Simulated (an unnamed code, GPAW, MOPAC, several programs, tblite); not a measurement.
## What each method gives for SrClBr (Janus 2H monolayer)

SrClBr as a Janus 2H monolayer, relaxed with r2SCAN in the unnamed code, was computed with several methods. In-plane lattice: a = 4.265 Å, b = 4.265 Å, γ = 120.0°; thickness between the outer nuclei 3.45 Å. Sr has 3 Cl at 2.94 Å and 3 Br at 3.08 Å; Cl has 3 Sr at 2.94 Å; Br has 3 Sr at 3.08 Å. The cell comes from a prototype generator: it can be a known phase or a hypothetical one. Spin polarisation is off.

```cif
data_structure
_symmetry_space_group_name_H-M 'P 1'
_symmetry_Int_Tables_number 1
_cell_length_a 4.2650
_cell_length_b 4.2650
_cell_length_c 31.4161
_cell_angle_alpha 90.000
_cell_angle_beta 90.000
_cell_angle_gamma 120.000
_cell_volume 494.91
loop_
_atom_site_label
_atom_site_type_symbol
_atom_site_fract_x
_atom_site_fract_y
_atom_site_fract_z
_atom_site_occupancy
Sr1 Sr 0.33333 0.66667 0.28895 1
Cl1 Cl 0.66667 0.33333 0.34017 1
Br1 Br 0.66667 0.33333 0.23031 1
```
The sheet repeats along a and b alone.

Gaps and times are for a single point on this cell. Times are rough, from shared hosts (Intel Xeon Platinum 8488C), and each method has its own mesh and cell size. PM6 (MOPAC), PM7 (MOPAC), GFN1-xTB (tblite), GFN2-xTB (tblite) treat a cluster of cells at its zone centre, which samples few k points: where these miss a band edge, the gap comes out too large for that reason alone. Gaps from k meshes are read at a limited set of points (mesh, symmetry points, PBE's band edges), so each method's own least gap may be somewhat smaller. xTB and the PM methods were fitted mostly to molecules, and can miss a solid's gap by electronvolts. Minimal bases can be far off for gaps. GLLB-SC's gap includes the derivative discontinuity. d marks a direct gap, i an indirect one (no mark: not told apart).

```csv
method,kind,gap (eV),atoms computed,processor time
PM6 (MOPAC),semi-empirical,9.68,27,-
PM7 (MOPAC),semi-empirical,8.83,27,-
GFN1-xTB (tblite),tight binding,3.92,27,-
GFN2-xTB (tblite),tight binding,3.64,27,-
light PBE (260 eV and a coarse mesh),light plane-wave,4.68 i,3,3.8 s
PBE/single zeta (GPAW),small basis,4.47 d,3,-
PBE,semilocal,4.68 i,3,20 s
r2SCAN,semilocal,5.09 i,3,42 s
GLLB-SC (GPAW),model potential,8.62,3,-
```

Against r2SCAN (5.09 eV) and with closed or daggered gaps left aside, the nearest gap at the points sampled is that of light PBE (260 eV and a coarse mesh) (-0.41 eV) and the farthest that of PM6 (MOPAC) (+4.59 eV). r2SCAN is only a yardstick of convenience: semilocal gaps usually lie below measured ones, which GLLB-SC and hybrids aim to mend.

The runs are scalar-relativistic, without spin-orbit coupling.
